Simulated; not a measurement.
Method: DFT PBE, scalar-relativistic, plane waves, PAW. Settings: cutoff 420 eV, Γ-centred meshes spaced at most about 0.3 Å⁻¹, and about 0.25 Å⁻¹ or finer for metals (2π included), Gaussian smearing. No spin polarisation.

These are static total energies at zero pressure.

Two forms of Zr₄B₂S were relaxed alike.

1.

Space group Pm (No. 6). a = 6.001 Å, b = 3.474 Å, c = 6.468 Å, α = 90.00°, β = 108.34°, γ = 90.00°
```tsv
atom	site	symmetry	x	y	z
Zr	1a	m	0.4038	0.0000	0.2119
Zr	1b	m	0.9050	0.5000	0.2121
Zr	1a	m	0.5919	0.0000	0.7911
Zr	1b	m	0.0974	0.5000	0.7952
B	1a	m	0.9964	0.0000	0.9998
B	1b	m	0.4999	0.5000	0.9966
S	1b	m	0.6755	0.5000	0.5032
```

2.

Space group R-3m:H (No. 166). a = 3.543 Å, b = 3.543 Å, c = 33.460 Å, α = 90.00°, β = 90.00°, γ = 120.00°
```
atom  site  symmetry       x       y       z
  Zr    6c        3m  0.6667  0.3333  0.2173
  Zr    6c        3m  0.6667  0.3333  0.0401
   B    6c        3m  0.3333  0.6667  0.0746
   S    3b       -3m  0.3333  0.6667  0.1667
```

Question: Which would you expect to be lower, and how large is the difference?

Answer: Cell 2 is lower, by 31 meV/atom. Cell 1 has space group Pm (No. 6), 18.3 Å³/atom and no gap on its mesh; cell 2 has space group R-3m (No. 166), 17.3 Å³/atom and no gap. Counting B or S atoms around Zr (for each partner element, those within 1.25 times its shortest distance or 1.15 times the sum of covalent radii, where it is the nearest in units of that sum or under 1.3; a slash parts the counts of unlike sites), cell 1 has Zr 4/5 and cell 2 has Zr 3/6. The denser one is the lower, and pressure would at first widen the difference. In cell 1, around Zr on its first site lie 3 B at 2.40–2.41 Å and 2 S at 2.70 Å; around B on its first site lie 6 Zr at 2.38–2.40 Å; S is surrounded by 6 Zr at 2.64–2.71 Å; 4 more sites not described. In cell 2, Zr on its first site is surrounded by 3 B at 2.47 Å and 3 S at 2.66 Å; B is surrounded by 6 Zr at 2.35–2.47 Å; S has 6 Zr at 2.66 Å; 1 more site not described. Both come from invented guesses. The lowest form computed isn't among them: it has space group P2/m (No. 10), 17.7 Å³/atom and lies 72 meV/atom below the best shown.

Cells relaxed within their symmetry can be saddle points. Some types were kept out of the candidates beforehand, so the set may lack a known form.
